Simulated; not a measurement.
## SbAs: levels along high-symmetry lines

```
CELL_PARAMETERS angstrom
0.00000 2.92502 2.92502
2.92502 0.00000 2.92502
2.92502 2.92502 0.00000
ATOMIC_POSITIONS crystal
As 0.00000 0.00000 0.00000
Sb 0.50000 0.50000 0.50000
```

Atoms are numbered in the order listed.

The structure comes from a relaxation in the same program, started in the rocksalt type, and has space group Fm-3m. Whether it is a known phase or the ground state wasn't checked.

Spin–orbit coupling is left out, though it moves levels of the heavy atoms by tenths of an eV or more.

All numbers below come from DFT, PBE, all-electron LAPW, scalar-relativistic.

The runs use a Γ-centred 13×13×13 k mesh, Fermi–Dirac smearing of 0.03 eV, basis error target 1 meV/atom, no spin polarisation.

Points in fractions of the reciprocal vectors of this cell: Γ (0, 0, 0), X (0.5, 0, 0.5), U (0.625, 0.25, 0.625), K (0.375, 0.375, 0.75), L (0.5, 0.5, 0.5), W (0.5, 0.25, 0.75). The path joins them by straight lines in the order Γ–X–U–K–Γ–L–W–X; legs that retrace an earlier one aren't tabulated. Energies are in eV from the Fermi level.

Is there a gap?

None at this level of theory (metallic, semimetallic, or a small gap that the functional closes).

List the levels between -14 and 4 eV at the symmetry points.


Γ: -13.52, -5.03, -1.77 (×3), 3.64 (×3)
X: -11.00, -7.84, -6.09, -3.83 (×2), 2.37
U: -10.69, -9.08, -5.62, -3.24, -2.86, 3.40, 3.76
K: -10.69, -9.08, -5.62, -3.24, -2.86, 3.40, 3.76
L: -11.16, -10.02, -0.97 (×2), -0.24 (×2), -0.20, 0.62
W: -10.53, -9.14, -5.20 (×2), -0.02, 0.41

Run time: the run behind this (2 atoms in its input) took 24 s (wall time) on one thread of Intel Xeon Platinum 8488C (Sapphire Rapids), with a peak memory of 0.47 GiB. The command was `dft run input.yaml --threads 1 --pin off --max-ram 2048MiB --backend cpu --events-out ev --progress --plain --runs-dir out`. The host was shared, and the program was a development build.
